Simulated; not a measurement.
## Ca2Si: pressure against volume per atom

All results are calculated. Density functional stress and forces at fixed atoms, pressure and stress positive in compression, spin-unpolarised plane waves.

Cell of the first row (space group Fm-3m, No. 225):
```
cell vectors (Å)
   0.0000     3.3714     3.3714
   3.3714     0.0000     3.3714
   3.3714     3.3714     0.0000
atoms (fractions of the cell vectors)
Si  0.00000  0.00000  0.00000
Ca  0.25000  0.25000  0.25000
Ca  0.75000  0.75000  0.75000
```

Settings of every row: periodic directions 3; functional r2SCAN; spin orbit no; potentials PAW; wave cutoff 500 eV; k mesh 6x6x6; smearing width 0 eV.

Limits: the cell comes from a prototype or a list of computed structures and needn't be the stable phase.

```csv
row,volume per atom (Å³),pressure (GPa)
1,25.546,9.91
2,27.781,?
3,29.226,1.94
4,30.581,0.01
5,35.594,-4.42
```

Question: what pressure should row 2 give?

Worked fit of pressure. Take u = (V_r/V)^(2/3) − 1 with V_r = 29.904 Å³ an atom, which is twice the finite (Eulerian) strain; such expansions in the strain, on which the Birch-Murnaghan equation of state is built, carry the rest volume and the bulk modulus. The shown rows have u = 0.11072, 0.01541, -0.01481, -0.10963. Least squares give pressure = 0.922 + 64.852 × u + 147.28 × u² GPa; a straight line predicts inner rows, each left out in turn, worse (root mean square 1.2 against 0.033 GPa). The rows lie off it by 0.00, -0.02, 0.02, 0.00. The pressure vanishes at u = -0.0147, or V = 30.58 Å³ an atom, and there the bulk modulus with atoms relaxed is B = −V dP/dV = (2/3)(1 + u) dP/du = 39.8 GPa. The withheld row has u = 0.05032, so the fit gives 0.922 + 64.852 × (0.05032) + 147.28 × (0.05032)² = 4.56 GPa.

The calculation gave 4.52 GPa. The fit lies 0.04 GPa (0.28 % of the column's range) above it; its largest miss of a shown row is 0.02 GPa.

Cost: 5 timed runs behind this (r2SCAN single point; inputs of 3 atoms) needed 1.5 to 15 s of wall time each (median 2.5 s), on 2 to 4 threads of Arm Neoverse N1 (where recorded). Launch command of the longest: `dft run input.yaml --threads 2 --pin off --max-ram 2211MiB --backend cpu --events-out ev --progress --plain --runs-dir out`. Some hosts were shared, so the times are rough. The program was a development build.
